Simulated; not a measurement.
Two states of VIO

```yaml
crystal:
  lattice:
    - [3.89566, -0.00996, -0.00951]
    - [-0.00996, 3.95529, -0.03797]
    - [-0.01804, -0.07201, 7.43145]
  atoms:
    - { symbol: V, position: [0.94678, 0.47733, 0.13601] }
    - { symbol: V, position: [0.52585, 0.96719, 0.83352] }
    - { symbol: O, position: [0.96377, 0.99373, 0.99425] }
    - { symbol: O, position: [0.54659, 0.53416, 0.02455] }
    - { symbol: I, position: [0.95827, 0.47385, 0.64758] }
    - { symbol: I, position: [0.47119, 0.99510, 0.36201] }
```

The numbers come from plane-wave PAW DFT: PBE, with U_eff = 1.17 eV on V d (all-electron-ortho-atomic projectors), 420 eV, 5×5×3 (shifted by 0.5, 0, 0 steps) k points, methfessel-paxton occupations (width 0.0826 eV). Nothing was relaxed.

State A: V1 up, V2 down (collinear spin). State B: V1 up, V2 up (collinear spin).

Compare the two self-consistent states.

State B is lower by 29.6 meV an atom at zero smearing.

```
state  free energy (meV/atom)  largest moment in a small sphere (μB)  net moment (μB/cell)  gap on mesh (eV)  pressure (GPa)  largest force (eV/Å)
    A                    29.6                                   1.71                  0.06             metal            -4.2                  3.32
    B                     0.0                                   1.90                  4.00              0.09            -4.4                  2.77
```

Origin: a cell with some sites substituted, so it need not be a known compound. Caveats: an odd or shifted mesh can miss the band edges, so this level's true gap may be smaller; no spin-orbit coupling, which can shift this gap by tenths of an eV; atoms or cell far from equilibrium; the gap is not wide against the smearing; another magnetic order, which this cell may not hold, can open a gap; the k mesh is coarse if the cell is a metal.

Cost: two timed runs behind this (inputs of 6 atoms) took 1.9 min of wall time each, on one thread (processor not recorded). The program was a development build.
